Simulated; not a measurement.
# Ru: a free sheet, part 2 of 2

Aim: relax Ru as a square sheet and find its lattice, bands and work function. Methods of the runs shown: LAPW, norm-conserving and crystal datasets. Companion runs by PAW are cited. Its runs: the reference run (LAPW, norm-conserving and crystal datasets); cell and atoms relaxed in the plane (LAPW); no relativity (LAPW); plane scaled by 0.92 (LAPW).

DFT PBE; a cell built from a prototype (square sheet), not taken from measurement. «Crystal datasets» are all-electron PAW datasets made for this crystal.

## (4) No relativity, LAPW

File input.yaml:

```yaml
crystal:
  lattice:
    - [2.3788461783, 0.0, 0.0]
    - [0.0, 2.3788461783, 0.0]
    - [0.0, 0.0, 16.0]
  atoms:
    - { symbol: Ru, position: [0.0, 0.0, 0.5] }
kpoints:
  mp_grid: { grid: [14, 14, 1] }
  band_path:
    path:
      - [0.0, 0.0, 0.0]
      - [0.0, 0.5, 0.0]
      - [0.5, 0.5, 0.0]
      - [0.0, 0.0, 0.0]
      - [0.0, 0.0, 0.5]
      - [0.0, 0.5, 0.5]
      - [0.5, 0.5, 0.5]
      - [0.0, 0.0, 0.5]
      - [0.0, 0.5, 0.0]
    npoints: 8
scf:
  occupations: { method: fermi_dirac, width: 0.02 }
hamiltonian:
  xc: pbe
  pseudopotentials:
    kind: all_electron
    lapw: { basis_error: 0.001 }
    relativity: none
output:
  forces: true
  stress: true
  eigenvalues: true
efield:
  axis: 3
  amplitude: 0
  dipole_correction: true
```

Started as:

```sh
dft run input.yaml --threads 2 --pin off --max-ram 4096MiB --backend cpu --events-out ev --progress --plain --runs-dir out
```

What it wrote, shortened:

```text
LAPW: plane waves up to 9.636 Å⁻¹, error target 1.0e-3 eV per atom; Ru in spheres of 1.189 Å, 34 of its electrons in bands, Dirac shells []
[...]
Pseudopotentials: kind: all_electron
Pseudopotential: Ru, LAPW, valence charge 34, Schrödinger's equation, point nucleus
Functional definition: PBE
[...]
Crystal: 1 atoms, lattice volume = 90.543 Å³
Basis set: ecut = 353.7617676749395 eV, 1381 PW (Γ), exchange–correlation at level 2
Bands: 21, of which v1, the nominal top of the filled ones, is band 17 counted from 1 (16 counted from 0)
Symmetry: 8 space group operations
k-points: 36 of 196
[...]
SCF iter   1: F=—  HF=-120911.489490 eV  |F-HF|=—  |Δ(HF+E_count)|=         —  Δρ=1.56e-2  dr2=1.87e-1  ethr=5.50e-4  p=-0.000 e·Å  D=-1.04e-14 V/Å  ΔV_dip=0.00 eV  dr2_dipole=4.09e-28  V_vac-E_F(+/−)=6.02/6.02 eV  ⟨swp⟩=2.6  Hψ=4509  notcnv=0
[...]
NSCF: frozen V_eff on 65 k-points
[...]
SCF converged after 8 iterations
Free energy (F): -120911.324455 eV
[...]
E sigma→0 (E₀):  -120911.322497 eV
Entropy (-TS):   -0.003917 eV (-3.917 meV/atom)
Fermi energy:    -0.567577 eV
Dipole field:    D = -0.000000 V/Å  (p = -0.000000 e·Å, saw-weighted, corrected)
Work function:   Φ+ = 5.3139 eV   Φ− = 5.3139 eV
Levels:          The Fermi level and band energies are counted from a zero that moves with the ramp; work functions are not
[...]
--- Forces (eV/Å), atoms counted from 1 ---
  atom   1  Ru     0.00000000     0.00000000     0.00000008
[...]
--- Stress (GPa, compression-positive) ---
        1.147978       0.000000       0.000000
        0.000000       1.147978       0.000000
        0.000000       0.000000      -0.000666
  P = ⅓ Tr σ = 0.7651 GPa (7.651 kbar)
--- Band table (eV; the first three rows and the last of 36) ---
[... band rows left out ...]
[...]
```

It took 63 s on 2 threads of Intel Xeon at 2.50GHz (Skylake/Cascade Lake), shared host; peak memory 0.59 GiB.

Read from it: no gap; work function 5.31 eV.

## (5) Plane scaled by 0.92, LAPW

Edit input.yaml of step 4 so:

```diff
@@ -2,4 +2,4 @@
   lattice:
-    - [2.3788461783, 0.0, 0.0]
-    - [0.0, 2.3788461783, 0.0]
+    - [2.188538484, 0.0, 0.0]
+    - [0.0, 2.188538484, 0.0]
     - [0.0, 0.0, 16.0]
@@ -8,3 +8,3 @@
 kpoints:
-  mp_grid: { grid: [14, 14, 1] }
+  mp_grid: { grid: [16, 16, 1] }
   band_path:
@@ -25,6 +25,3 @@
   xc: pbe
-  pseudopotentials:
-    kind: all_electron
-    lapw: { basis_error: 0.001 }
-    relativity: none
+  pseudopotentials: { kind: all_electron, lapw: { basis_error: 0.001 } }
 output:
```

Started as:

```sh
dft run input.yaml --threads 2 --pin off --max-ram 4096MiB --backend cpu --events-out ev --progress --plain --runs-dir out
```

What it wrote, shortened:

```text
LAPW: plane waves up to 10.471 Å⁻¹, error target 1.0e-3 eV per atom; small_component_spin mean_spin; Ru in spheres of 1.094 Å, 34 of its electrons in bands, Dirac shells []
[...]
[... 3 set-up lines as earlier in the session ...]
[...]
Crystal: 1 atoms, lattice volume = 76.635 Å³
Basis set: ecut = 417.70061552955997 eV, 1521 PW (Γ), exchange–correlation at level 2
Bands: 21, of which v1, the nominal top of the filled ones, is band 17 counted from 1 (16 counted from 0)
[... 1 set-up line as earlier in the session ...]
k-points: 45 of 256
[...]
SCF iter   1: F=—  HF=-123292.423809 eV  |F-HF|=—  |Δ(HF+E_count)|=         —  Δρ=1.95e-2  dr2=1.87e-1  ethr=5.49e-4  p=0.000 e·Å  D=2.82e-14 V/Å  ΔV_dip=-0.00 eV  dr2_dipole=3.27e-30  V_vac-E_F(+/−)=5.95/5.95 eV  ⟨swp⟩=2.8  Hψ=5873  notcnv=0
[...]
NSCF: frozen V_eff on 65 k-points
[...]
SCF converged after 6 iterations
Free energy (F): -123292.275332 eV
[...]
E sigma→0 (E₀):  -123292.274910 eV
Entropy (-TS):   -0.000844 eV (-0.844 meV/atom)
Fermi energy:    0.229348 eV
Dipole field:    D = -0.000000 V/Å  (p = -0.000000 e·Å, saw-weighted, corrected)
Work function:   Φ+ = 5.3706 eV   Φ− = 5.3706 eV
Levels:          The Fermi level and band energies are counted from a zero that moves with the ramp; work functions are not
[...]
--- Forces (eV/Å), atoms counted from 1 ---
  atom   1  Ru     0.00000000     0.00000000    -0.00000001
[...]
--- Stress (GPa, compression-positive) ---
       18.624511       0.000000      -0.000000
        0.000000      18.624511       0.000000
       -0.000000       0.000000      -0.001046
  P = ⅓ Tr σ = 12.4160 GPa (124.160 kbar)
--- Band table (eV; the first three rows and the last of 45) ---
[... band rows left out ...]
[...]
```

It took 67 s on 2 threads of Intel Xeon at 2.50GHz (Skylake/Cascade Lake), shared host; peak memory 0.7 GiB.

Read from it: no gap; work function 5.37 eV.

## (6) The relaxed sheet, norm-conserving

File input.yaml:

```yaml
crystal:
  lattice:
    - [2.3788461783, 0.0, 0.0]
    - [0.0, 2.3788461783, 0.0]
    - [0.0, 0.0, 16.0]
  atoms:
    - { symbol: Ru, position: [0.0, 0.0, 0.5] }
kpoints:
  mp_grid: { grid: [14, 14, 1] }
scf:
  occupations: { method: fermi_dirac, width: 0.02 }
hamiltonian:
  xc: pbe
  pseudopotentials: { kind: nc }
output:
  forces: true
  stress: true
  eigenvalues: true
efield:
  axis: 3
  amplitude: 0
  dipole_correction: true
```

Started as:

```sh
dft run input.yaml --threads 2 --pin off --max-ram 4096MiB --backend cpu --events-out ev --progress --plain --runs-dir out
```

What it wrote, shortened:

```text
[...]
Pseudopotentials: kind: nc
Pseudopotential: Ru, nc, valence charge 16, recommended cutoff 1142.878222 eV (normal), Ru.nc.paw
[... 1 set-up line as earlier in the session ...]
[...]
Crystal: 1 atoms, lattice volume = 90.543 Å³
Basis set: ecut = 1142.878222 eV, 8017 PW (Γ), exchange–correlation on 54×54×360 points (8 copies of the dense FFT grid, shifted against one another)
Bands: 12, of which v1, the nominal top of the filled ones, is band 8 counted from 1 (7 counted from 0)
[... 1 set-up line as earlier in the session ...]
k-points: 36 of 196
[...]
SCF iter   1: F=—  HF=-2748.545069 eV  |F-HF|=—  |Δ(HF+E_count)|=         —  Δρ=3.47e-2  dr2=8.23e-1  ethr=3.10e-3  p=0.000 e·Å  D=1.04e-13 V/Å  ΔV_dip=-0.00 eV  dr2_dipole=1.42e-12  V_vac-E_F(+/−)=5.57/5.57 eV  ⟨swp⟩=9.4  Hψ=3584  notcnv=0
[...]
SCF converged after 6 iterations
Free energy (F): -2748.330664 eV
[...]
E sigma→0 (E₀):  -2748.329551 eV
Entropy (-TS):   -0.002226 eV (-2.226 meV/atom)
Fermi energy:    -0.958272 eV
Dipole field:    D = 0.000000 V/Å  (p = 0.000000 e·Å, saw-weighted, corrected)
Work function:   Φ+ = 5.4182 eV   Φ− = 5.4182 eV
Levels:          The Fermi level and band energies are counted from a zero that moves with the ramp; work functions are not
[...]
--- Forces (eV/Å), atoms counted from 1 ---
  atom   1  Ru    -0.00000000     0.00000000    -0.00000002
[...]
--- Stress (GPa, compression-positive) ---
       -0.000164       0.000000      -0.000000
        0.000000      -0.000164       0.000000
       -0.000000       0.000000      -0.000101
  P = ⅓ Tr σ = -0.0001 GPa (-0.001 kbar)
--- Band table (eV; the first three rows and the last of 36) ---
  k-point 0: bands = ["-73.9617", "-43.6652", "-43.1705", "-43.1705", "-6.8343", "-6.7982", "-3.3452", "-0.0398", "0.0340", "0.0340", "1.5098", "4.0588"]
[...]
```

Wall time 17 s (2 threads of Intel Xeon at 2.50GHz (Skylake/Cascade Lake), shared host); peak memory 0.46 GiB.

In short: no gap; work function 5.42 eV.

## (7) The relaxed sheet, crystal datasets

Edit input.yaml of step 6 so:

```diff
@@ -13,3 +13,3 @@
   xc: pbe
-  pseudopotentials: { kind: nc }
+  pseudopotentials: { kind: all_electron, datasets: crystal }
 output:
@@ -18,2 +18,3 @@
   eigenvalues: true
+  efg: { contact_densities: true }
 efield:
```

Started as:

```sh
dft run input.yaml --threads 2 --pin off --max-ram 4096MiB --backend cpu --events-out ev --progress --plain --runs-dir out
```

What it wrote, shortened:

```text
[...]
Ru: output.efg is read without spin–orbit coupling, which moves field gradients at and beside such atoms by some per cent and up to a factor of two; PAW files take it under magnetization.noncollinear and magnetization.spin_orbit
[...]
[... 1 set-up line as earlier in the session ...]
Pseudopotential: Ru, paw, valence charge 16, recommended cutoff 340 eV (normal), Koelling and Harmon's equation, gaussian nucleus
[... 1 set-up line as earlier in the session ...]
[...]
Crystal: 1 atoms, lattice volume = 90.543 Å³
Basis set: ecut = 340 eV, 1277 PW (Γ), exchange–correlation on 30×30×200 points (8 copies of the dense FFT grid, shifted against one another)
Bands: 12, of which v1, the nominal top of the filled ones, is band 8 counted from 1 (7 counted from 0)
[... 1 set-up line as earlier in the session ...]
k-points: 36 of 196
[...]
Work function:   Φ+ = 5.4181 eV   Φ− = 5.4181 eV
Levels:          The Fermi level and band energies are counted from a zero that moves with the ramp; work functions are not
[...]
  The terms above E_closure are by the made datasets' own strengths, without shells solved beside the bands.
--- Forces (eV/Å), atoms counted from 1 ---
  atom   1  Ru    -0.00000000     0.00000000    -0.00000001
[...]
--- Stress (GPa, compression-positive) ---
       -0.013454       0.000000      -0.000000
        0.000000      -0.013454       0.000000
       -0.000000       0.000000      -0.000005
  P = ⅓ Tr σ = -0.0090 GPa (-0.090 kbar)
--- PAW observables at the nuclei: V_zz in 10²¹ V/m², potentials from the cell's mean, atoms counted from 1 ---
  atom   1  Ru V_zz =    -2.712546   η = 0.0000   by run symmetry: allowed
            electrostatic potential = -6779.416694 V   contact ρ = 719530.910271 e/Å³
--- Band table (eV; the first three rows and the last of 36) ---
  k-point 0: bands = ["-73.6270", "-43.3383", "-42.8317", "-42.8317", "-6.5246", "-6.4857", "-3.0348", "0.2722", "0.3445", "0.3445"]
[...]
```

Run time: 22 s. Hardware: 2 threads of Intel Xeon at 2.50GHz (Skylake/Cascade Lake), shared host; peak memory 0.5 GiB.

This run gives: no gap; Vzz Ru -2.71 (η = 0.00) (10²¹ V/m²); work function 5.42 eV.

## (8) The series in one table

Rows by PAW come from runs of the same series that aren't printed here.

| run | gap (eV) | work function (eV; upper / lower face where they differ) | time |
| --- | --- | --- | --- |
| Relaxed sheet, LAPW | none | 5.42 | 66 s |
| No relativity, LAPW | none | 5.31 | 63 s |
| Plane scaled by 0.92, LAPW | none | 5.37 | 67 s |
| Relaxed sheet, norm-conserving | none | 5.42 | 17 s |
| Relaxed sheet, crystal datasets | none | 5.42 | 22 s |
| Relaxed sheet, PAW | none | 5.42 | 19 s |
| Plane scaled by 0.92, PAW | none | 5.37 | 10 s |

## (9) Summary of results

What follows sums up all 2 parts.

| quantity | value |
| --- | --- |
| lattice a, b (LAPW) | 2.379, 2.379 Å |
| thickness (LAPW) | 0.00 Å |
| gap (LAPW) | none |
| work function (LAPW) | 5.42 eV |

**Reading.** The sheet relaxes to a = 2.379 Å and is flat, as a cell of one atom must be (LAPW). There is no gap at this level; the crystal is a metal here.
